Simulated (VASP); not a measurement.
LiBr (strained rocksalt): one PBE single-point calculation in two programs

```
Li Br
1.0
     0.00000    2.66395    2.73957
     2.66395    0.00000    2.73957
     2.66395    2.66395    0.00000
Li Br
1 1
Direct
  0.00000 0.00000 0.00000
  0.50000 0.50000 0.50000
```

Each program uses its own PAW datasets. VASP's cell holds 10 valence electrons and the unnamed code's 10. The unnamed code's stress includes a Pulay correction; VASP's doesn't.

Cutoffs: 520 eV in VASP, 420 eV in the unnamed code. k meshes: 8×8×8 and 8×8×8.

|  | VASP | unnamed code |
| --- | --- | --- |
| gap between bands v and c | 5.21 eV | 5.20 eV |
| least direct gap | 5.21 eV | 5.20 eV |
| pressure | 2.2 GPa | 2.3 GPa |

Band v is the last that the valence electrons fill when counted band by band, and c is the next. Levels in eV from the top of v, the unnamed code:

```json
{"point": "Γ", "v−1": "-0.08", "v": "0.00", "c": "5.20", "c+1": "10.36"}
{"point": "X", "v−1": "-1.46", "v": "-1.26", "c": "6.27", "c+1": "6.91"}
{"point": "K", "v−1": "-2.11", "v": "-0.95", "c": "6.68", "c+1": "8.97"}
{"point": "L", "v−1": "-0.39", "v": "-0.30", "c": "5.60", "c+1": "7.97"}
{"point": "W", "v−1": "-2.42", "v": "-1.36", "c": "8.25", "c+1": "8.72"}
```

VASP:

```json
{"point": "Γ", "v−1": "-0.08", "v": "0.00", "c": "5.21", "c+1": "10.35"}
{"point": "X", "v−1": "-1.46", "v": "-1.26", "c": "6.29", "c+1": "6.91"}
{"point": "K", "v−1": "-2.11", "v": "-0.95", "c": "6.69", "c+1": "8.97"}
{"point": "L", "v−1": "-0.39", "v": "-0.30", "c": "5.60", "c+1": "7.96"}
{"point": "W", "v−1": "-2.42", "v": "-1.35", "c": "8.26", "c+1": "8.72"}
```

Time and hardware: the PBE single point behind this (2 atoms in its input) took 37 s of wall time on one MPI rank of Intel Xeon Platinum 8488C. Command: `mpirun -np 1 vasp_std`. The host was shared with other jobs, which can slow a run.
